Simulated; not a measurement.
# Zone-centre phonons of HgO at -2.1 GPa: input and output

All numbers below come from DFT LDA, scalar-relativistic, plane waves, PAW.

Launched with:
```bash
dft run input.yaml --threads 1 --pin off --max-ram 1228MiB --backend cpu --events-out ev --progress --plain --runs-dir out
```

Input (bare energies are in eV):
```yaml
crystal:
  lattice:
    - [0.0, 2.5829, 2.5829]
    - [2.5829, 0.0, 2.5829]
    - [2.5829, 2.5829, 0.0]
  atoms:
    - { symbol: Hg, position: [0.0, 0.0, 0.0] }
    - { symbol: O, position: [0.25, 0.25, 0.25] }
basis:
  ecutwfc: 420
kpoints:
  mp_grid: { grid: [14, 14, 14] }
hamiltonian:
  xc: lda
scf:
  occupations: { method: fermi_dirac, width: 0.15 }
output:
  eigenvalues: true
phonons:
  method: dfpt
  eigenvectors: true
```

Results section of the output:
```
--- Phonons (Γ-DFPT): 2 representative perturbations + reference, on 244 of 2744 k-points (Σ response iterations 6) ---
  k mesh reduced under 8 symmetry operations, with k and −k counted as one. Each operation leaves every solved displacement unchanged or reverses it
  ASR residual: 2.029e-5 → 0.000e0 eV/Å²; symmetrization residual: 1.352e-6 eV/Å²
  ASR residual per site (eV/Å²): 2.03e-5 1.28e-6
  Γ frequencies (cm⁻¹): 0.00 0.00 0.00 197.89 197.89 197.89
  non-analytic LO–TO correction: not included (Born effective charges unavailable; polar crystals: no LO–TO splitting at Γ)
```

The run took 79 s on 1 thread of Arm Neoverse N1, with other jobs on the host, peak memory 0.58 GiB.

The cell is the ideal cubic zincblende prototype; this isn't the usual structure of the compound. Without a gap, frequencies and elastic constants depend on the k mesh and the smearing, soft modes and shear constants most. Spin–orbit coupling is left out, which matters for heavy elements. A semilocal functional can close a gap that the real compound has.

The bands only touch here, so at this level the crystal is a zero-gap semiconductor or semimetal, not an ordinary metal; spin–orbit coupling, left out, can open or move such a gap.